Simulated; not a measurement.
## BeTe6: computed properties

All numbers below come from DFT PBE, scalar-relativistic, plane waves, PAW.

Plane waves to 420 eV, a k mesh through Γ of 4×4×8 on the computed 7-atom cell and Gaussian smearing (0.10 eV); no spin polarisation.

The structure is relaxed at this level of theory with its symmetry kept, and needn't be the ground state of this composition.

Space group P-42m (No. 111), tetragonal, a = 7.502 Å, c = 4.521 Å. Be is surrounded by 4 Te at 2.46 Å; Te on a site of symmetry m is surrounded by 1 Be at 2.46 Å and 4 Te at 3.10–3.22 Å; Te on a site of symmetry 222 has 4 Te at 3.10 Å.

| Quantity | Value |
| --- | --- |
| Volume per atom | 36.35 Å³ |
| Formation energy from the elements' standard states (uncorrected) | +0.056 eV/atom |
| Kohn–Sham band gap | none (metal) |
| Density of states at the Fermi level | 2.5 states/eV per cell |
| Orbital (Löwdin) character within 0.5 eV of the Fermi level | Te 5p 92 % |
| Bulk modulus | 22 GPa |
| Its pressure derivative | 4.5 |
| Bader charge by site (e) | Be (1 in the cell) 1.46, Te (4 in the cell) -0.33, Te (2 in the cell) -0.07 |

Spin-orbit coupling is left out, which matters for the bands of heavy elements.

The cell was found from a structure generator's guess, not taken from experiment. Löwdin shares on free-atom orbitals overweight diffuse shells.

Wall-clock times with 7 atoms in the input, where recorded: PBE cell relaxation (2 runs), 93 s to 5.1 min each; PBE single point, 5.1 min. They ran on one thread of Arm Neoverse V2. The times give a sense of scale, and aren't a controlled comparison. The hosts were shared, and the program was a development build.
